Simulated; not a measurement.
The elements of this relaxed trial crystal are hidden behind letters.

```
lattice vectors (Å)
   6.9372    0.0000    0.0000
  -3.4686    6.0077    0.0000
   0.0000    0.0000    3.1811
fractional positions
X 0.0000 0.0000 0.0000
Z 0.5000 0.0000 0.5000
Z 0.0000 0.5000 0.5000
Z 0.5000 0.5000 0.5000
Q 0.3333 0.6667 0.0000
Q 0.6667 0.3333 0.0000
```

The calculation used DFT PBE, scalar-relativistic, plane waves, PAW. Plane waves to 420 eV, a 6×6×12 mesh through Γ for the 6-atom cell and 0.10 eV Gaussian smearing; no spin polarisation.

| Quantity | Value |
| --- | --- |
| Space group | P6/mmm (No. 191) |
| Conventional cell | a = 6.937 Å, c = 3.181 Å |
| Volume per atom | 22.10 Å³ |
| Density | 2.70 g/cm³ |
| Formation energy | −0.32 eV/atom |
| Gap on the 6×6×12 mesh of the 6-atom cell | 0 eV (a metal) |

Energies are uncorrected and count from the elements' standard states at the same level.

**Question.** X is an s-block element of period 6, Z is an s-block element of period 2 and Q is a p-block element of period 3. Which elements are they?

**Answer.** X = Cs, Z = Li, Q = P, so the formula is CsLi3P2. Density times volume gives a mean mass of 2.70 × 22.10/1.6605 = 35.9 u per atom, and this set has 35.9 u. Cs has 2 Cs at 3.18 Å, 12 Li at 3.82 Å and 6 P at 4.01 Å; Li is surrounded by 4 P at 2.56 Å, 2 Li at 3.18 Å, 4 Li at 3.47 Å and 4 Cs at 3.82 Å; P is surrounded by 6 Li at 2.56 Å and 2 P at 3.18 Å. Other sets within the hints have nearly the same mass, so mass alone doesn't settle it; this one was computed.

Symmetry constrained the relaxation, so the result can be a saddle point. Another cell of CsLi3P2 relaxed alike, in P-3m1, lies 32 meV/atom lower, so this cell isn't the stable form at this level.

Wall-clock times with 6 atoms in the input, where recorded: PBE single point, 2.9 s; PBE cell relaxation (3 runs), 28 s to 3.6 min each. They ran on one thread of AMD EPYC 7B13 (Zen 3). Launch command: `dft run input.yaml --threads 1 --pin off --max-ram 2560MiB --backend cpu --events-out ev --progress --plain --runs-dir out`. The times give a sense of scale, and aren't a controlled comparison. The hosts were shared with other jobs. The program was a development build.
